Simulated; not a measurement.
BeBr2 built on the 3R-MoS2 prototype, relaxed with r2SCAN+rVV10 in a PAW code. Space group R3m (No. 160), trigonal; a = 3.430 Å, c = 19.328 Å in the conventional setting, 21.89 Å³ an atom. Be is surrounded by 6 Br at 2.50 Å; Br is surrounded by 3 Be at 2.50 Å.

The axes x, y and z are those of this cell:
```
CELL_PARAMETERS angstrom
1.71520 0.99027 6.44253
-1.71520 0.99027 6.44253
0.00000 -1.98054 6.44253
ATOMIC_POSITIONS crystal
Be 0.00000 0.00000 0.00000
Br 0.41251 0.41251 0.41251
Br 0.25415 0.25415 0.25415
```

Unstrained: The PBE gap is indirect, 3.025 eV (T to L), below the direct gap of 3.380 eV at Γ. With r2SCAN the valence top lies at T and the conduction bottom at L, 3.510 eV higher; the smallest vertical gap, at L, is 4.038 eV. HSE06 gives an indirect gap of 4.008 eV, from T to L; the least direct gap is 4.456 eV at Γ. Meshes: PBE 8×8×8, r2SCAN 8×8×8, HSE06 6×6×6. Strains are changes of length per length. After each strain the atoms were relaxed again with r2SCAN+rVV10 within the symmetry that the strain leaves, so tilts or polar shifts that break it weren't tested; points keep the names that they have in the unstrained zone. These are computed values for a spin-unpolarised cell that may be hypothetical; none is a measurement.

**Question.** Apply isotropic +0.5 % on every length. How far does the gap move, against the unstrained cell?

**Answer.** PBE: the gap goes from 3.025 to 3.066 eV (+0.041 eV). r2SCAN: the gap goes from 3.510 to 3.554 eV (+0.044 eV). HSE06: the gap goes from 4.008 to 4.052 eV (+0.044 eV).

**Question.** Estimate what epitaxial -1.0 % in the xy plane, free normal strain -0.01 % does to the gap.

**Answer.** PBE: the gap goes from 3.025 to 2.936 eV (-0.089 eV). r2SCAN: the gap goes from 3.510 to 3.417 eV (-0.093 eV). HSE06: the gap goes from 4.008 to 3.912 eV (-0.096 eV).

**Question.** Apply uniaxial -3.0 % along z, other directions held. How far does the gap move, against the unstrained cell?

**Answer.** PBE: the gap goes from 3.025 to 3.018 eV (-0.007 eV); the edges go from T → L to T → (1/8, 1/8, -3/8). r2SCAN: the gap goes from 3.510 to 3.510 eV (0.000 eV). HSE06: the gap goes from 4.008 to 4.004 eV (-0.004 eV).

**Question.** Apply isotropic +2.5 % on every length. How far does the gap move, against the unstrained cell?

**Answer.** PBE: the gap goes from 3.025 to 3.141 eV (+0.116 eV); the edges move from T → L to T → Γ. r2SCAN: the gap goes from 3.510 to 3.692 eV (+0.182 eV). HSE06: the gap goes from 4.008 to 4.193 eV (+0.185 eV).

The runs are scalar-relativistic, without spin-orbit coupling.

Wall time of the runs with 3 atoms in the input: PBE single point (5 runs), 3 to 4.2 s each; r2SCAN single point (5 runs), 8.7 to 12 s each; HSE06 single point (5 runs), 3.3 to 3.9 min each. They ran on 2 threads (processor not recorded). Each time covers all that its run computed. The program was a development build.
